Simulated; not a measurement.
# GaAs2, before and after

The cell of GaAs2 is invented: random cell by space group and Wyckoff sites (P-6m2, No. 187). The dimensions are guesses.

start.cif

```cif
data_structure
_symmetry_space_group_name_H-M 'P-6m2'
_symmetry_Int_Tables_number 187
_cell_length_a 3.8167
_cell_length_b 3.8167
_cell_length_c 6.3828
_cell_angle_alpha 90.000
_cell_angle_beta 90.000
_cell_angle_gamma 120.000
_cell_volume 80.52
loop_
_atom_site_label
_atom_site_type_symbol
_atom_site_symmetry_multiplicity
_atom_site_Wyckoff_symbol
_atom_site_fract_x
_atom_site_fract_y
_atom_site_fract_z
_atom_site_occupancy
Ga1 Ga 1 b 0.00000 0.00000 0.50000 1
As1 As 2 h 0.33333 0.66667 0.72725 1
```

The calculation used DFT PBE, scalar-relativistic, plane waves, PAW. Cutoff 420 eV, Gaussian smearing, Γ-centred meshes. Cell and atoms relax first on a coarse mesh, the cell is then made exact in the group found at 0.06 to 0.08 Å, and last on a converged mesh; the steps can't lower the symmetry of their start. No spin polarisation.

end.cif

```cif
data_structure
_symmetry_space_group_name_H-M 'P-6m2'
_symmetry_Int_Tables_number 187
_cell_length_a 3.8354
_cell_length_b 3.8354
_cell_length_c 5.3904
_cell_angle_alpha 90.000
_cell_angle_beta 90.000
_cell_angle_gamma 120.000
_cell_volume 68.67
loop_
_atom_site_label
_atom_site_type_symbol
_atom_site_symmetry_multiplicity
_atom_site_Wyckoff_symbol
_atom_site_fract_x
_atom_site_fract_y
_atom_site_fract_z
_atom_site_occupancy
Ga1 Ga 1 b 0.00000 0.00000 0.50000 1
As1 As 2 h 0.33333 0.66667 0.77286 1
```

The symmetry stays P-6m2 (No. 187). The volume per atom shrinks by 14.7 %, from 26.8 to 22.9 Å³. The shortest distance goes from 2.64 Å (Ga–As) to 2.45 Å (As–As). The ratio c/a of the conventional cell changes by a factor of 0.84.

* Volume per atom: 22.89 Å³
* Density: 5.31 g/cm³
* Formation energy: +0.15 eV/atom
* Gap on the 12×12×8 mesh of the 3-atom cell: 0 eV (a metal)

Formation energies are uncorrected and refer to the elements' standard structures at the same level. A positive value: parting into the elements would lower its energy.

The last run used Gaussian smearing of 0.10 eV. An odd number of electrons in the primitive cell allows no gap without spin; a larger cell or a magnetic state could open one. The cell is a metal run without spin; a magnetic state may lie lower. The reference form of As is held partly by dispersion forces, which this level lacks. A structure relaxed within its symmetry needn't be a true minimum. Another cell of the same search, in P-3m1, lies 185 meV/atom lower, so this cell isn't the stable form at this level.

Time and hardware: 4 of the runs behind this (PBE cell relaxation; inputs of 3 to 6 atoms) needed 17 s to 3.2 min of wall time each, on one thread of Intel Xeon Platinum 8488C (Sapphire Rapids). Launch command: `dft run input.yaml --threads 1 --pin off --max-ram 2560MiB --backend cpu --events-out ev --progress --plain --runs-dir out`. The hosts were shared, so the times are rough. The program was a development build.
